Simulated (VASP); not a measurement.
A run of VASP 6.6.1 is set up as follows.

Contents of INCAR:

```
PREC     = Accurate       # precision mode
ENCUT    = 520            # plane-wave cutoff, eV
EDIFF    = 1E-7           # SCF threshold, eV
ISMEAR   = 0              # smearing method
SIGMA    = 0.01           # smearing width, eV
LREAL    = False          # projectors in reciprocal space
LASPH    = True           # aspherical terms in the spheres
NELM     = 80             # most SCF steps
ALGO     = Normal         # electronic algorithm
ISIF     = 2              # what is computed and relaxed
LWAVE    = False          # write WAVECAR
LCHARG   = False          # write CHGCAR
GGA      = PE             # functional
IBRION   = 2              # ionic algorithm
NSW      = 40             # ionic steps
EDIFFG   = -0.005         # ionic threshold
ISYM     = 0
```

Contents of KPOINTS:

```
Automatic mesh
0
Gamma
  1 1 1
```

The input POSCAR:

```
H
1.0
   12.0000000000      0.0000000000      0.0000000000
    0.0000000000     12.5000000000      0.0000000000
    0.0000000000      0.0000000000     13.0000000000
H
2
Direct
    0.5000000000      0.5000000000      0.4715384600
    0.5000000000      0.5000000000      0.5284615400
```

Potentials or basis: VASP PAW PBE potentials, release 64 (H).

Command:

```bash
$ cat potpaw_PBE.64/H/POTCAR > POTCAR
$ mpirun -np 2 vasp_gam > vasp.out
```

Problem. What does it give for the energy gained by relaxing?

Solution. 0.9 meV/atom.

Problem. What does it give for the band gap on the k mesh?

Solution. 10.22 eV, direct.

Step by step:
```csv
step,energy change (eV),largest force (eV/Å),pressure (GPa)
1,0.0000,0.3530,0.00
2,0.0078,0.7706,-0.02
3,-0.0017,0.0004,0.00
```

Run time: the PBE relaxation behind this (2 atoms in its input) took 2.9 min of wall time on 2 MPI ranks of Intel Xeon Platinum 8488C (Sapphire Rapids). The host was shared with other jobs.
